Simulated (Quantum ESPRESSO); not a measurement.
# HfO2 (Fm-3m): a volume series of phonon spectra, part 4 of 8

Wanted: mode Grüneisen parameters of HfO2 and a free-energy fit over volumes.

Quantum ESPRESSO 7.5; DFT PBEsol, scalar-relativistic, plane waves, PseudoDojo norm-conserving pseudopotentials.

So far. Step 3 (Finding the static equilibrium): After the last step pw.x solved the final cell once more on a basis chosen for it, which moves the energy without moving the atoms. Step 4 (Self-consistent run): On a basis chosen for the relaxed cell the pressure is -0.026 GPa, small enough for phonons.

### Step 5. Zone-centre response

In a polar crystal the Born charges and ε∞ give the long-range dipole term that a finite supercell misses. They are those of this k-mesh and were not tested on a denser one; where the gap is small they converge slowly, and the LO modes with them.

File ph.in:

```
phonons
&inputph
   prefix = 'x'
   outdir = './tmp'
   fildyn = 'x.dyn'
   tr2_ph = 1.0d-18
   epsil = .true.
/
0.000000000 0.000000000 0.000000000
```

File scf.in:

```
&control
   calculation = 'scf'
   prefix = 'x'
   outdir = './tmp'
   pseudo_dir = './pseudo'
   tprnfor = .true.
   tstress = .true.
/
&system
   ibrav = 0
   nat = 3
   ntyp = 2
   ecutwfc = 84.0
   occupations = 'fixed'
   nbnd = 14
/
&electrons
   conv_thr = 1.0d-12
   mixing_beta = 0.7
   electron_maxstep = 100
/
ATOMIC_SPECIES
 Hf    178.4900  Hf.upf
 O      15.9990  O.upf
CELL_PARAMETERS angstrom
     0.000000000    2.510816790    2.510816790
     2.510816790    0.000000000    2.510816790
     2.510816790    2.510816790    0.000000000
ATOMIC_POSITIONS crystal
 Hf     0.000000000   0.000000000   0.000000000
 O      0.250000000   0.250000000   0.250000000
 O      0.750000000   0.750000000   0.750000000
K_POINTS automatic
 8 8 8 0 0 0
```

The run is started by

```console
$ OMP_NUM_THREADS=1 mpirun -n 8 ph.x -nk 8 -in ph.in > ph.out
```

The program printed:

```text
[banner, memory and clock lines left out]
Program PHONON v.7.5

     ./tmp/x.save/

     IMPORTANT: XC functional enforced from input :
     Exchange-correlation= PBESOL
                           (   1   4  10   8   0   0   0)
     Any further DFT definition will be discarded
     Please, verify this is what you really want

     G-vector sticks info

     Reading collected, re-writing distributed wavefunctions in ./tmp/

     Number and degeneracy of irreps per q-point
       N         xq(1)         xq(2)         xq(3)   N irreps
       1   0.000000000   0.000000000   0.000000000       3
        3   3   3

     Calculation of q =    0.0000000   0.0000000   0.0000000

     phonons

     bravais-lattice index     =            0
     lattice parameter (alat)  =       6.7101  a.u.
     unit-cell volume          =     213.6346 (a.u.)^3
     number of atoms/cell      =            3
     number of atomic types    =            2
     kinetic-energy cut-off    =      84.0000  Ry
     charge density cut-off    =     336.0000  Ry
     convergence threshold     =      1.0E-18
     beta                      =       0.7000
     number of iterations used =            4
     Exchange-correlation= PBESOL
                           (   1   4  10   8   0   0   0)

     celldm(1)=    6.71010  celldm(2)=    0.00000  celldm(3)=    0.00000
     celldm(4)=    0.00000  celldm(5)=    0.00000  celldm(6)=    0.00000

     crystal axes: (cart. coord. in units of alat)
               a(1) = (  0.0000  0.7071  0.7071 )
               a(2) = (  0.7071  0.0000  0.7071 )
               a(3) = (  0.7071  0.7071  0.0000 )

     reciprocal axes: (cart. coord. in units 2 pi/alat)
               b(1) = ( -0.7071  0.7071  0.7071 )
               b(2) = (  0.7071 -0.7071  0.7071 )
               b(3) = (  0.7071  0.7071 -0.7071 )

     Atoms inside the unit cell:

     Cartesian axes

     site n.  atom      mass           positions (alat units)
        1  Hf    178.4900   tau(    1) = (    0.00000    0.00000    0.00000  )
        2  O      15.9990   tau(    2) = (    0.35355    0.35355    0.35355  )
        3  O      15.9990   tau(    3) = (    1.06066    1.06066    1.06066  )

     Computing dynamical matrix for
                    q = (   0.0000000   0.0000000   0.0000000 )

     49 Sym.Ops. (with q -> -q+G )

     G cutoff =  383.2104  (  22219 G-vectors)     FFT grid: ( 40, 40, 40)
     number of k points=    29
                       cart. coord. in units 2pi/alat
        k(    1) = (   0.0000000   0.0000000   0.0000000), wk =   0.0039062
        k(    2) = (   0.0883883   0.0883883  -0.0883883), wk =   0.0312500
        k(    3) = (   0.1767767   0.1767767  -0.1767767), wk =   0.0312500
        k(    4) = (   0.2651650   0.2651650  -0.2651650), wk =   0.0312500
        k(    5) = (  -0.3535534  -0.3535534   0.3535534), wk =   0.0156250
        k(    6) = (   0.1767767   0.0000000   0.0000000), wk =   0.0234375
        k(    7) = (   0.2651650   0.0883883  -0.0883883), wk =   0.0937500
        k(    8) = (   0.3535534   0.1767767  -0.1767767), wk =   0.0937500
        k(    9) = (  -0.2651650  -0.4419417   0.4419417), wk =   0.0937500
        k(   10) = (  -0.1767767  -0.3535534   0.3535534), wk =   0.0937500
        k(   11) = (  -0.0883883  -0.2651650   0.2651650), wk =   0.0937500
        k(   12) = (   0.0000000  -0.1767767   0.1767767), wk =   0.0468750
        k(   13) = (   0.3535534   0.0000000   0.0000000), wk =   0.0234375
        k(   14) = (   0.4419417   0.0883883  -0.0883883), wk =   0.0937500
        k(   15) = (  -0.1767767  -0.5303301   0.5303301), wk =   0.0937500
        k(   16) = (  -0.0883883  -0.4419417   0.4419417), wk =   0.0937500
[...]
k(   22) = (   0.3535534   0.1767767   0.0000000), wk =   0.0937500
        k(   23) = (  -0.2651650  -0.4419417   0.6187184), wk =   0.1875000
        k(   24) = (  -0.1767767  -0.3535534   0.5303301), wk =   0.0937500
        k(   25) = (  -0.1767767  -0.5303301   0.7071068), wk =   0.0937500
        k(   26) = (  -0.0883883  -0.4419417   0.6187184), wk =   0.1875000
        k(   27) = (   0.0000000  -0.3535534   0.5303301), wk =   0.0937500
        k(   28) = (  -0.7071068   0.1767767  -0.0000000), wk =   0.0468750
        k(   29) = (  -0.7071068   0.3535534   0.0000000), wk =   0.0234375

     PseudoPot. # 1 for Hf read from file:
     ./pseudo/Hf.upf
     Pseudo is Norm-conserving + core correction, Zval = 12.0
     Using radial grid of 1656 points,  8 beta functions with:
                l(1) =   0
                l(2) =   0
                l(3) =   1
                l(4) =   1
                l(5) =   2
                l(6) =   2
                l(7) =   3
                l(8) =   3

     PseudoPot. # 2 for O  read from file:
     ./pseudo/O.upf
     Pseudo is Norm-conserving + core correction, Zval =  6.0
     Using radial grid of  936 points,  5 beta functions with:
                l(1) =   0
                l(2) =   0
                l(3) =   1
                l(4) =   1
                l(5) =   2

     Mode symmetry, O_h (m-3m)  point group:

     Electric field:
     Dielectric constant
     Born effective charges as d Force / d E

     Atomic displacements:
     There are    3 irreducible representations

     Representation     1      3 modes -  To be done

     Representation     2      3 modes -  To be done

     Representation     3      3 modes -  To be done

     Alpha used in Ewald sum =   2.8000

     Electric Fields Calculation

      thresh= 1.000E-02 alpha_mix =  0.700 |ddv_scf|^2 =  2.702E-08

      thresh= 1.644E-05 alpha_mix =  0.700 |ddv_scf|^2 =  8.573E-10

      thresh= 2.928E-06 alpha_mix =  0.700 |ddv_scf|^2 =  6.995E-11

      thresh= 8.364E-07 alpha_mix =  0.700 |ddv_scf|^2 =  3.017E-12

      thresh= 1.737E-07 alpha_mix =  0.700 |ddv_scf|^2 =  6.824E-14

      thresh= 2.612E-08 alpha_mix =  0.700 |ddv_scf|^2 =  1.588E-16

      thresh= 1.260E-09 alpha_mix =  0.700 |ddv_scf|^2 =  1.396E-17

      thresh= 3.736E-10 alpha_mix =  0.700 |ddv_scf|^2 =  7.968E-20

     End of electric fields calculation

          Dielectric constant in cartesian axis

          (       5.229087265       0.000000000      -0.000000000 )
          (       0.000000000       5.229087265       0.000000000 )
          (       0.000000000      -0.000000000       5.229087265 )

          Effective charges (d Force / dE) in cartesian axis without acoustic sum rule applied (asr)

           atom    1  Hf    Mean Z*:        5.51921
      Ex  (        5.51921        0.00000       -0.00000 )
      Ey  (        0.00000        5.51921       -0.00000 )
      Ez  (        0.00000       -0.00000        5.51921 )
           atom    2  O     Mean Z*:       -2.75934
      Ex  (       -2.75934        0.00000       -0.00000 )
      Ey  (        0.00000       -2.75934       -0.00000 )
      Ez  (       -0.00000       -0.00000       -2.75934 )
           atom    3  O     Mean Z*:       -2.75934
      Ex  (       -2.75934        0.00000       -0.00000 )
      Ey  (        0.00000       -2.75934       -0.00000 )
      Ez  (       -0.00000       -0.00000       -2.75934 )

          Effective charges Sum: Mean:        0.00053
              0.00053        0.00000       -0.00000
              0.00000        0.00053       -0.00000
             -0.00000       -0.00000        0.00053

          Effective charges (d Force / dE) in cartesian axis with asr applied:
           atom    1  Hf    Mean Z*:        5.51904
      E*x (        5.51904        0.00000        0.00000 )
      E*y (        0.00000        5.51904        0.00000 )
      E*z (        0.00000        0.00000        5.51904 )
           atom    2  O     Mean Z*:       -2.75952
      E*x (       -2.75952       -0.00000        0.00000 )
      E*y (       -0.00000       -2.75952       -0.00000 )
      E*z (       -0.00000       -0.00000       -2.75952 )
           atom    3  O     Mean Z*:       -2.75952
      E*x (       -2.75952       -0.00000       -0.00000 )
      E*y (       -0.00000       -2.75952        0.00000 )
      E*z (       -0.00000        0.00000       -2.75952 )

     Representation #   1 modes #   1   2   3

     Self-consistent Calculation

      thresh= 1.000E-02 alpha_mix =  0.700 |ddv_scf|^2 =  1.071E-06

      thresh= 1.035E-04 alpha_mix =  0.700 |ddv_scf|^2 =  3.160E-08

      thresh= 1.778E-05 alpha_mix =  0.700 |ddv_scf|^2 =  6.541E-11

      thresh= 8.088E-07 alpha_mix =  0.700 |ddv_scf|^2 =  4.788E-13

      thresh= 6.920E-08 alpha_mix =  0.700 |ddv_scf|^2 =  3.070E-15

      thresh= 5.540E-09 alpha_mix =  0.700 |ddv_scf|^2 =  5.416E-17

      thresh= 7.359E-10 alpha_mix =  0.700 |ddv_scf|^2 =  7.636E-19

     End of self-consistent calculation

     Convergence has been achieved

     Representation #   2 modes #   4   5   6

     Self-consistent Calculation

      thresh= 1.000E-02 alpha_mix =  0.700 |ddv_scf|^2 =  4.768E-07

[...]
End of self-consistent calculation

     Convergence has been achieved

     Representation #   3 modes #   7   8   9

     Self-consistent Calculation

      thresh= 1.000E-02 alpha_mix =  0.700 |ddv_scf|^2 =  1.033E-06

      thresh= 1.017E-04 alpha_mix =  0.700 |ddv_scf|^2 =  4.852E-08

      thresh= 2.203E-05 alpha_mix =  0.700 |ddv_scf|^2 =  4.525E-10

      thresh= 2.127E-06 alpha_mix =  0.700 |ddv_scf|^2 =  2.386E-12

      thresh= 1.545E-07 alpha_mix =  0.700 |ddv_scf|^2 =  6.385E-14

      thresh= 2.527E-08 alpha_mix =  0.700 |ddv_scf|^2 =  6.444E-16

      thresh= 2.539E-09 alpha_mix =  0.700 |ddv_scf|^2 =  2.676E-17

      thresh= 5.173E-10 alpha_mix =  0.700 |ddv_scf|^2 =  2.444E-19

     End of self-consistent calculation

     Convergence has been achieved

     Number of q in the star =    1
     List of q in the star:
          1   0.000000000   0.000000000   0.000000000

          Dielectric constant in cartesian axis

          (       5.229087265       0.000000000      -0.000000000 )
          (       0.000000000       5.229087265       0.000000000 )
          (       0.000000000      -0.000000000       5.229087265 )

          Effective charges (d Force / dE) in cartesian axis without acoustic sum rule applied (asr)

           atom    1  Hf    Mean Z*:        5.51921
      Ex  (        5.51921        0.00000       -0.00000 )
      Ey  (        0.00000        5.51921       -0.00000 )
      Ez  (        0.00000       -0.00000        5.51921 )
           atom    2  O     Mean Z*:       -2.75934
      Ex  (       -2.75934        0.00000       -0.00000 )
      Ey  (        0.00000       -2.75934       -0.00000 )
      Ez  (       -0.00000       -0.00000       -2.75934 )
           atom    3  O     Mean Z*:       -2.75934
      Ex  (       -2.75934        0.00000       -0.00000 )
      Ey  (        0.00000       -2.75934       -0.00000 )
      Ez  (       -0.00000       -0.00000       -2.75934 )

          Effective charges Sum: Mean:        0.00053
              0.00053        0.00000       -0.00000
              0.00000        0.00053       -0.00000
             -0.00000       -0.00000        0.00053

          Effective charges (d Force / dE) in cartesian axis with asr applied:
           atom    1  Hf    Mean Z*:        5.51904
      E*x (        5.51904        0.00000        0.00000 )
      E*y (        0.00000        5.51904        0.00000 )
      E*z (        0.00000        0.00000        5.51904 )
           atom    2  O     Mean Z*:       -2.75952
      E*x (       -2.75952       -0.00000        0.00000 )
      E*y (       -0.00000       -2.75952       -0.00000 )
      E*z (       -0.00000       -0.00000       -2.75952 )
           atom    3  O     Mean Z*:       -2.75952
      E*x (       -2.75952       -0.00000       -0.00000 )
      E*y (       -0.00000       -2.75952        0.00000 )
      E*z (       -0.00000        0.00000       -2.75952 )

     Diagonalizing the dynamical matrix

     q = (    0.000000000   0.000000000   0.000000000 )

 **************************************************************************
     freq (    1) =      -0.641627 [THz] =     -21.402383 [cm-1]
     freq (    2) =      -0.641627 [THz] =     -21.402383 [cm-1]
     freq (    3) =      -0.641627 [THz] =     -21.402383 [cm-1]
     freq (    4) =       6.952487 [THz] =     231.910015 [cm-1]
     freq (    5) =       6.952487 [THz] =     231.910015 [cm-1]
     freq (    6) =       6.952487 [THz] =     231.910015 [cm-1]
     freq (    7) =      17.488961 [THz] =     583.368930 [cm-1]
     freq (    8) =      17.488961 [THz] =     583.368930 [cm-1]
     freq (    9) =      17.488961 [THz] =     583.368930 [cm-1]
 **************************************************************************

     Mode symmetry, O_h (m-3m)  point group:

     freq (   1-   3) =        -21.4  [cm-1]   --> T_1u G_15  G_4- I
     freq (   4-   6) =        231.9  [cm-1]   --> T_1u G_15  G_4- I
     freq (   7-   9) =        583.4  [cm-1]   --> T_2g G_25' G_5+ R
```

Wall time 1.7 min (8 MPI ranks of Arm Neoverse V1, shared host); 14 min of CPU time.

ε∞:

```
5.23 0.00 0.00
0.00 5.23 0.00
0.00 0.00 5.23
```

Born charge (rows field, columns displacement), before the sum rule (e), principal values of the symmetric part by kind of site:

```
atom  atoms with these values    low  middle   high   mean
 Hf1                        1   5.52    5.52   5.52   5.52
  O2                        2  -2.76   -2.76  -2.76  -2.76
```

In full for Hf1:

```
5.52 0.00 0.00
0.00 5.52 0.00
0.00 0.00 5.52
```

The Born charges sum to zero within 5.3e-4 e; the rest is removed before use. Acoustic frequencies in this log differ from zero by the error of the sum rule, which ph.x does not impose. This version of ph.x has a suspected fault in its gradient-corrected response, so the tensors carry some doubt.

(Continued in part 5 of 8.)

[Logs are printed without paths, hosts, clocks, repeated set-up lines and the standing remarks that a program may print on its own settings, such as how far it seeks lower states.]

[Hosts, paths, dates, database ids (printed as entryN), source tags and the programs' standing remarks are cut or masked in the printed files.]

[A step with changed settings may run another functional than the one named; its input shows which.]

[Of the runs on displaced cells, only some may be shown.]
